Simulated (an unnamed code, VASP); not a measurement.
## One calculation of SrO, two programs

```
Sr O
1.0
     3.98065    0.00000    0.00000
    -1.99032    3.44734    0.00000
     0.00000    0.00000   21.59388
Sr O
7 7
Direct
  0.00000 0.00000 0.99905
  0.33333 0.66667 0.14015
  0.00000 0.00000 0.28129
  0.33333 0.66667 0.42398
  0.66667 0.33333 0.56927
  0.00000 0.00000 0.71444
  0.33333 0.66667 0.85802
  0.00000 0.00000 0.10950
  0.33333 0.66667 0.25059
  0.00000 0.00000 0.39177
  0.33333 0.66667 0.53598
  0.66667 0.33333 0.68120
  0.00000 0.00000 0.82634
  0.33333 0.66667 0.96843
```

Alike in both runs: functional PBEsol; k mesh 9 × 9 × 2; occupations gaussian, width 0.02 eV; no spin polarisation.

The unnamed code relaxed the structure, and its values are those at the end. VASP's run is a single point on that final structure, the one shown.

|  | VASP | unnamed code |
| --- | --- | --- |
| version | VASP 6.6.1 | unnamed code |
| potentials or method | VASP PAW PBE potentials, release 64 (Sr_sv, O) | scalar-relativistic, plane waves, PAW |
| plane-wave cutoff (eV) | 520 | 420 |
| valence electrons in the cell | 112 | 112 |

```csv
,VASP,unnamed code,unnamed code less VASP
gap on the k mesh at the Fermi level (eV),2.42,2.42,-0.007
least direct gap on the mesh (eV),3.00,2.99,-0.010
pressure (GPa),0.5,0.0,-0.55
rms of the force components (eV/Å),0.004,0.000,-0.0034
```

Caveats: the PAW data sets were made with another functional, which shifts forces and pressure a little (VASP); an odd mesh through Γ misses points on the zone boundary, where band edges often lie. PBEsol gaps usually lie below the measured ones, often by a third to a half.

Run times:

- unnamed code: 12 min of wall time on 1 thread of an AMD EPYC 9R45 (Zen 5), started by `dft run input.yaml --threads 1 --pin off --max-ram 2560MiB --backend cpu --events-out ev --progress --plain --runs-dir out`.

Each time is that of a single run on a shared host, so it is rough. The unnamed code's time covers its whole relaxation, of 34 steps. The unnamed code was a development build.
